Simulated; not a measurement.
**HgC2Se2N2, a known structure type with other elements, at an estimated volume**

```
Hg C N Se
1.0
     0.00000    4.04895    0.00000
     5.75863   -2.02448    0.00000
     1.83184    0.00000   -6.44694
Hg C N Se
1 2 2 2
Direct
  0.00000 0.00000 0.00000
  0.76443 0.52886 0.78138
  0.23557 0.47114 0.21862
  0.86195 0.72390 0.82706
  0.13805 0.27610 0.17294
  0.61852 0.23704 0.73194
  0.38148 0.76296 0.26806
```

Single point with PBE, no spin polarisation. Cutoff 420 eV, PAW datasets, 7×7×4 Γ-centred k mesh, fermi-dirac filling (width 0.0159 eV).

(1) Is the cell too large or too small?

(2) What is the band gap?

(3) Which orbitals make up the band edges?

(4) What is the formation energy?

(5) Where is the largest force?

Origin: a known structure type with other elements, at an estimated volume, so it need not be a known compound. Caveats: no spin-orbit coupling, which can shift this gap by tenths of an eV; atoms or cell far from equilibrium.

## Answers

(1) The pressure is -0.9 GPa (compression positive), so with the atoms held at these fractions the cell would first shrink; the forces are large, so a full relaxation may end otherwise. The principal stresses -10.9, 4.0, 4.2 GPa differ, so its shape would change too.

(2) The gap is 1.56 eV, indirect (the least direct gap found is 1.71 eV).

(3) Within 0.7 eV of the edges, the states project mainly on Se p (71 %) and N p (20 %) below the gap and on Hg s (34 %), N p (20 %) and C p (19 %) above it.

(4) 0.54 eV an atom against the elements' usual phases (free molecules for gases, crystals otherwise, with no correction for O₂ or N₂), so at this geometry it isn't bound against them. Relaxing would lower it.

(5) The largest is on N4 (and as large on other atoms): 6.51 eV/Å, components (-6.17, 0.00, 2.08). It makes 5° with the line to a nearest neighbour, C2 at 1.24 Å, pointing towards it.

Cost: the run behind this (7 atoms in its input) took 2.2 min of wall time on one thread (processor not recorded). The program was a development build.
